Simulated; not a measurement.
## Two states of TiO

```
Ti O
1.0
     2.18162    2.18162    0.00000
    -2.18162    2.18162    0.00000
     0.00000    0.00000    4.36324
Ti O
2 2
Cartesian
  0.0000 0.0000 0.0000
  0.0000 2.1816 2.1816
  0.0000 0.0000 2.1816
  0.0000 2.1816 0.0000
```

Level: PBE, with U_eff = 5.57 eV on Ti d (all-electron-ortho-atomic projectors); 420 eV; 7×7×5 Γ-centred mesh; fermi-dirac occupations (width 0.0369 eV); the program, fixed geometry.

State A: Ti1 up, Ti2 down (collinear spin). State B: no moments (no spin polarisation).

**Question.** Which state is lower, and how do they differ?

**Answer.** State A is lower by 643.8 meV an atom at zero smearing.

```csv
state,free energy (meV/atom),largest moment in a small sphere (μB),net moment (μB/cell),gap on mesh (eV),pressure (GPa),largest force (eV/Å)
A,0.0,1.35,0.00,2.28,25.3,0.00
B,643.8,0.00,0.00,1.00,17.1,0.00
```

Origin: a known structure type with other elements, at an estimated volume, so it need not be a known compound. Caveats: atoms or cell far from equilibrium; an odd or shifted mesh can miss the band edges, so this level's true gap may be smaller.

Of two timed runs behind this (inputs of 4 atoms), the shorter needed 32 s of wall time and the longer 36 s, on one thread (processor not recorded). The program was a development build.
